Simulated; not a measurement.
# ZrGeS: the cost of one run

Method: reference: DFT r2SCAN, plane waves, PAW, scalar-relativistic, no spin polarisation.

### Step 1. The structure to begin with

It takes space group P4/nmm (No. 129, tetragonal). The conventional cell has a = 3.644 Å, b = 3.644 Å, c = 8.137 Å, α = 90.00°, β = 90.00°, γ = 90.00°. Ge (site symmetry -4m2) is surrounded by 4 Ge at 2.58 Å and 4 Zr at 2.84 Å. Zr (site symmetry 4mm) is surrounded by 5 S at 2.74 to 2.85 Å and 4 Ge at 2.84 Å. Around S (site symmetry 4mm) lie 5 Zr at 2.74 to 2.85 Å.

As a file:

```cif
data_structure
_symmetry_space_group_name_H-M 'P 1'
_symmetry_Int_Tables_number 1
_cell_length_a 3.6441
_cell_length_b 3.6441
_cell_length_c 8.1374
_cell_angle_alpha 90.000
_cell_angle_beta 90.000
_cell_angle_gamma 90.000
_cell_volume 108.06
loop_
_atom_site_label
_atom_site_type_symbol
_atom_site_fract_x
_atom_site_fract_y
_atom_site_fract_z
_atom_site_occupancy
Ge1 Ge 0.00000 0.00000 0.00000 1
Ge2 Ge 0.50000 0.50000 0.00000 1
Zr1 Zr 0.00000 0.50000 0.26800 1
Zr2 Zr 0.50000 0.00000 0.73200 1
S1 S 0.00000 0.50000 0.61800 1
S2 S 0.50000 0.00000 0.38200 1
```

### Step 2. Baseline

input.yaml

```yaml
crystal:
  lattice:
    - [3.644059, 0.0, 0.0]
    - [0.0, 3.644059, 0.0]
    - [0.0, 0.0, 8.137412]
  atoms:
    - { symbol: Ge, position: [0.0, 0.0, 0.0] }
    - { symbol: Ge, position: [0.5, 0.5, 0.0] }
    - { symbol: Zr, position: [0.0, 0.5, 0.268] }
    - { symbol: Zr, position: [0.5, 0.0, 0.732] }
    - { symbol: S, position: [0.0, 0.5, 0.618] }
    - { symbol: S, position: [0.5, 0.0, 0.382] }
  symmetry: { tolerance: 0.0003 }
kpoints:
  mp_grid: { grid: [5, 5, 3], shift: [0, 0, 0] }
magnetization:
  spin_polarized: false
scf:
  occupations: { method: gaussian, width: 0.0352 }
hamiltonian:
  pseudopotentials: { kind: paw }
  xc: r2scan
basis:
  ecutwfc: 500
output:
  forces: true
  stress: true
  eigenvalues: true
  write_density: true
  write_potential: true
  elf: true
  volumetric_format: npy
```

Launch:

```sh
> dft run input.yaml --threads 1 --pin off --max-ram 2560MiB --backend cpu --events-out ev --progress --plain --runs-dir out
```

**Question.** How long does this run take on 1 thread of Intel Xeon 6975P-C (Granite Rapids), shared host, and how much memory does it need?

About 8 s, with a peak of 0.6 GiB.
